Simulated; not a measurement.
**Ag started on a Ga site in wurtzite GaN, 96 atoms, charge −1**

All numbers come from an electronic-structure code (PAW, plane waves, no spin–orbit coupling) at the single k point (¼, ¼, ¼) without its symmetry partners. The atoms were relaxed with PBEsol in a fixed cell; other functionals are single points on those atoms unless said otherwise. The valence top and gap of the host come from its small cell on a dense mesh, with the band extrema sought between the mesh points, lined up by the mean potential, PBEsol gap 1.87 eV, HSE06 gap 3.19 eV. The charge correction uses an assumed dielectric constant of 9.5.

Cell: a = 9.548 Å, b = 11.025 Å, c = 10.371 Å, α = 90.00°, β = 90.00°, γ = 90.00°.

Nearest atoms after relaxation, from the placed atom (for vacancies from the middle of the vacant sites): N at 2.17 Å, N at 2.18 Å, N at 2.18 Å, N at 2.20 Å, Ga at 3.12 Å, Ga at 3.15 Å, Ga at 3.16 Å, Ga at 3.16 Å.

Chemical potentials μ are those of reference phases of the elements at zero temperature by the same functional (the usual solids, diamond for C, grey Sn, and the molecules H2, N2, O2, F2, Cl2, Br2 and S8).

| functional | E(defect) − E(host) − Σ nμ + q·E_VBM (eV) | monopole (eV) | alignment (eV) | formation energy at E_F = VBM (eV) | moment (μB) | wall time, shared host |
| --- | --- | --- | --- | --- | --- | --- |
| PBEsol | 6.51 | 0.21 | -0.08 | 6.64 | 1.0 | 13 s on NVIDIA H100 (relaxation) |
| HSE06 | 7.75 | 0.21 | -0.08 | 7.88 | 1.0 | 83 s on NVIDIA H100 |

HSE06 one-electron levels near the gap (the ten most localised at most), from the host's valence top, not corrected for the charge's images:

```tsv
level (eV)	spin	filling	atoms sharing it	element of the atom with most weight
-0.28	up	1.00	56.7	spread
-0.21	down	1.00	60.7	spread
0.11	up	1.00	13.5	N
0.50	up	1.00	6.6	N
0.57	up	1.00	6.5	N
0.68	down	1.00	6.3	N
0.73	down	1.00	6.5	Ag
1.76	down	0.00	5.3	Ag
```

PBEsol tends to spread a hole over several anions where a hybrid would trap it on one, and single points on PBEsol atoms lack that distortion.

All elements are taken at their own reference at once; growth conditions shift these energies, within the limits that competing phases set.

One k point and a cell of this size can leave errors of several tenths of an eV in such numbers.
